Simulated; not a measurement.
# Structure search: one K2MnOsC6N6 candidate

Theory: DFT PBE, scalar-relativistic, plane waves, PAW. Cutoff 420 eV, Gaussian smearing, Γ-centred meshes. Cell and atoms relax first on a coarse mesh and then on a finer one. In between, the cell is made exact in the group found at 0.06 Å. In metals the finer mesh still leaves noise of several meV/atom or more. The steps can't lower the symmetry of their start. Collinear spin, starting moments Mn 4.0; Os 1.0 μB.

Recipe of this trial structure of K2MnOsC6N6: cyanide-bridged rock-salt net of two metals, 2 guest cations a cell (Fm-3m, No. 225). The dimensions are guesses.

```
K Mn Os C N
1.0
     0.00000    5.09600    5.09600
     5.09600    0.00000    5.09600
     5.09600    5.09600    0.00000
K Mn Os C N
2 1 1 6 6
Direct
  0.25000 0.25000 0.25000
  0.75000 0.75000 0.75000
  0.50000 0.50000 0.50000
  0.00000 0.00000 0.00000
  0.81397 0.18603 0.18603
  0.18603 0.81397 0.18603
  0.18603 0.18603 0.81397
  0.18603 0.81397 0.81397
  0.81397 0.18603 0.81397
  0.81397 0.81397 0.18603
  0.69918 0.30082 0.30082
  0.30082 0.69918 0.30082
  0.30082 0.30082 0.69918
  0.30082 0.69918 0.69918
  0.69918 0.30082 0.69918
  0.69918 0.69918 0.30082
```

Energies over the elements count from the elements' standard structures at the same level (N₂ as a molecule), with no fitted energy shifts.

Problem. Describe the relaxed structure.

Solution. The symmetry stays Fm-3m (No. 225). The volume per atom grows by 2.2 %, from 16.5 to 16.9 Å³. The shortest distance goes from 1.17 Å (C–N) to 1.18 Å (C–N). The energy falls by about 0.10 eV/atom (the start's value is from the coarse mesh). Conventional cell: a = 10.268 Å. Around K lie 12 C at 3.67 Å and 12 N at 3.69 Å; Mn has 6 N at 1.93 Å; around Os lie 6 C at 2.02 Å; C is surrounded by 1 N at 1.18 Å, 1 Os at 2.02 Å, 4 C at 2.86 Å, 1 Mn at 3.11 Å, 4 N at 3.66 Å, 4 K at 3.67 Å and 4 N at 3.79 Å; N is surrounded by 1 C at 1.18 Å, 1 Mn at 1.93 Å, 4 N at 2.73 Å, 1 Os at 3.20 Å, 4 C at 3.66 Å, 4 K at 3.69 Å and 4 C at 3.79 Å.

```
K Mn Os C N
1.0
     0.00000    5.13378    5.13378
     5.13378    0.00000    5.13378
     5.13378    5.13378    0.00000
K Mn Os C N
2 1 1 6 6
Direct
  0.25000 0.25000 0.25000
  0.75000 0.75000 0.75000
  0.50000 0.50000 0.50000
  0.00000 0.00000 0.00000
  0.80297 0.19703 0.19703
  0.19703 0.80297 0.19703
  0.19703 0.19703 0.80297
  0.19703 0.80297 0.80297
  0.80297 0.19703 0.80297
  0.80297 0.80297 0.19703
  0.68809 0.31191 0.31191
  0.31191 0.68809 0.31191
  0.31191 0.31191 0.68809
  0.31191 0.68809 0.68809
  0.68809 0.31191 0.68809
  0.68809 0.68809 0.31191
```

Problem. Give its energy and gap.

Solution. The energy over the elements is −0.12 eV/atom. The gap on the 6×6×6 mesh of the 16-atom cell is 0 eV (a metal). The net moment per atom is 0.06 μB and the moment by site is Mn 0.8 μB.

Whether it is stable depends on the other phases of the system, which aren't compared here.

The last run used collinear spin and Gaussian smearing of 0.10 eV. These runs have no spin–orbit coupling, which can matter for Os. The reference form of C is held partly by dispersion forces, which this level lacks. Another magnetic order may lie lower. A structure relaxed within its symmetry needn't be a true minimum. In all, the 3 runs took 2.6 min on 1 thread of Intel(R) Xeon(R) 6975P-C (Granite Rapids), on a shared host. Site moments count only spheres around the atoms; the net moment includes the space between them.
